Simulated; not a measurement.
# Energy ranking of Ta₅F₂ structures

Computed with an electronic-structure code, DFT PBE, scalar-relativistic, plane waves, PAW. Settings: cutoff 420 eV, Γ-centred meshes spaced at most about 0.3 Å⁻¹, and about 0.25 Å⁻¹ or finer for metals (2π included), Gaussian smearing. No spin polarisation.

Energies over the elements count from the elements' standard structures at the same level (F₂ as a molecule), with no fitted energy shifts.

All energies are static (0 K, no zero-point motion). The comparison covers the computed candidates alone. The k mesh leaves some 4 meV/atom of noise in the energy of each metallic cell. Spin–orbit coupling, which can matter for Ta, is left out. In I4/mmm, P-3m1, P4/mmm an odd number of electrons in the primitive cell allows no gap without spin; a larger cell or a magnetic state could open one. A magnetic state wasn't ruled out in cells without spin, among them I4/mmm, P-3m1, P4/mmm.

Invented guesses were relaxed alike, and ends that match in structure were merged. ΔE counts from the first row. Coordination counts Ta atoms around F (those within 1.25 times the shortest such distance or 1.15 times the sum of covalent radii, 1.27 where that leaves under three). The ends were matched against large subsets of the Crystallography Open Database and the Materials Project, so a missing match doesn't prove that a structure is unreported.

| # | reached from | type and space group | atoms | Å³/atom | coordination | ΔE (meV/atom) | gap on mesh (eV) | in databases |
| --- | --- | --- | --- | --- | --- | --- | --- | --- |
| 1 | a cell proposed by chemical analogy | I4/mmm (No. 139) | 7 | 19.8 | F 1 | 0 | 0.00 | no match |
| 2 | a cell proposed by chemical analogy | P-3m1 (No. 164) | 7 | 17.2 | F 3 | 4 | 0.00 | no match |
| 3 | random cell | P4/mmm (No. 123) | 7 | 15.5 | F 4 | 53 | 0.00 | no match |

The first two are tied within the noise. The first: Space group I4/mmm (No. 139), tetragonal, a = 3.245 Å, c = 26.294 Å. Ta on a site of symmetry 4mm has 1 F at 1.87 Å, 4 Ta at 2.86 Å and 5 Ta at 3.24–3.41 Å; Ta on a second site of symmetry 4mm has 8 Ta at 2.86 Å, 4 Ta at 3.24 Å and 1 Ta at 3.43 Å; Ta on a site of symmetry 4/mmm has 8 Ta at 2.86 Å and 6 Ta at 3.24–3.41 Å; F is surrounded by 1 Ta at 1.87 Å. Its energy over the elements is −0.83 eV/atom. It lies below the elements, which doesn't yet make it stable against other compounds or structures. An observed structure of this formula, if there is one, may be missing.

```
CELL_PARAMETERS angstrom
-1.62249 1.62249 13.14713
1.62249 -1.62249 13.14713
1.62249 1.62249 -13.14713
ATOMIC_POSITIONS crystal
Ta 0.12982 0.12982 0.00000
Ta 0.87018 0.87018 0.00000
Ta 0.56520 0.56520 0.00000
Ta 0.43479 0.43479 0.00000
Ta 0.00000 0.00000 0.00000
F 0.20095 0.20095 0.00000
F 0.79905 0.79905 0.00000
```

The second: Space group P-3m1 (No. 164), trigonal, a = 2.935 Å, c = 16.118 Å. Ta on a site of symmetry -3m has 12 Ta at 2.93–3.03 Å; Ta on a site of symmetry 3m is surrounded by 12 Ta at 2.93–3.03 Å; Ta on a second site of symmetry 3m has 3 F at 2.23 Å and 9 Ta at 2.93–3.03 Å; F has 3 Ta at 2.23 Å. Counting Ta atoms around F, the first has F 1 and the second has F 3. Cells relaxed within their symmetry can be saddle points.
